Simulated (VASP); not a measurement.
The system is MgSnSb2.

```
Mg Sn Sb
1.0
     4.40320    0.00000    0.00000
    -2.20160    3.81328    0.00000
     0.00000    0.00000    7.15871
Mg Sn Sb
1 1 2
Cartesian
  0.0000 2.5422 -0.2206
  2.2016 1.2711 3.7596
  0.0000 2.5422 2.5499
  2.2016 1.2711 6.4388
```

The cell was built by a generator and needn't be a form met in nature.

The cell isn't the ideal one: hydrostatic strain -4.9%.

Base run:

* Program: VASP 6.6.1
* Functional: PBE
* Potentials or basis: VASP PAW PBE potentials, release 64 (Mg, Sn_d, Sb)
* Cutoff: 520 eV
* k mesh: 6 × 6 × 4
* Occupations: fermi-dirac, width 0.02 eV
* Spin: no spin polarisation

Its results: band gap on the k mesh none (metal or under the smearing width); pressure 8.9 GPa; largest force 0.238 eV/Å.

Task: The run is repeated on the same cell with these changes: functional from PBE to r2SCAN. What comes out?

Result: Band gap on the k mesh none (metal or under the smearing width); pressure 7.8 GPa; largest force 0.041 eV/Å.

Caveats: the PAW data sets were made with another functional, which shifts forces and pressure a little (some runs).

Not every run made on this cell is shown here.

Wall-clock times with 4 atoms in the input: PBE single point, 50 s; r2SCAN single point, 3.1 min. They ran on one MPI rank of Intel Xeon Platinum 8375C (Ice Lake). Launch command: `mpirun -np 1 vasp_std > vasp.out`. Each time covers all that its run computed. The hosts were shared, so the times are rough.
